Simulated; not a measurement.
# ThGe2Pd2: reading a single point

```
Pd Ge Th
1.0
     0.00000    4.24652    0.00000
     4.24652    0.00000    0.00000
     2.12326    2.12326   -5.03051
Pd Ge Th
2 2 1
Direct
  0.75000 0.25000 0.50000
  0.25000 0.75000 0.50000
  0.37500 0.37500 0.25000
  0.62500 0.62500 0.75000
  0.00000 0.00000 0.00000
```

Level: PBE, no spin polarisation; 420 eV; 9×9×9 Γ-centred mesh; fermi-dirac occupations (width 0.129 eV); the program, fixed geometry.

(1) Metal or insulator?

(2) Is the cell too large or too small?

(3) Give the Bader charges.

(4) What do density and ELF say about some of the short contacts?

Origin: a known structure type with other elements, at an estimated volume, so it need not be a known compound.

Answers

(1) It is a metal, with about 2.4 states/eV a cell as the mean within 0.25 eV of the Fermi level, mostly Th d (27 %), Ge p (26 %) and Pd d (24 %).

(2) The pressure is 9.7 GPa (compression positive), so with the atoms held at these fractions the cell would first expand; the forces are large, so a full relaxation may end otherwise. The principal stresses 8.3, 10.4, 10.4 GPa differ, so its shape would change too.

(3) Bader charges in e: Th +1.73, Ge -0.20, Pd -0.67. In the mean Th gives up most and Pd takes most.

(4) Pd–Ge at 2.47 Å: least valence density 0.45 e/Å³ and ELF 0.35 there. Ge–Ge at 2.52 Å: least valence density 0.40 e/Å³ and ELF 0.58 there. Th–Ge at 3.26 Å: least valence density 0.18 e/Å³ and ELF 0.18 there. Both are smooth PAW fields, read partly inside the augmentation spheres.

The run behind this (5 atoms in its input) took 76 s of wall time on one thread (processor not recorded). The program was a development build.
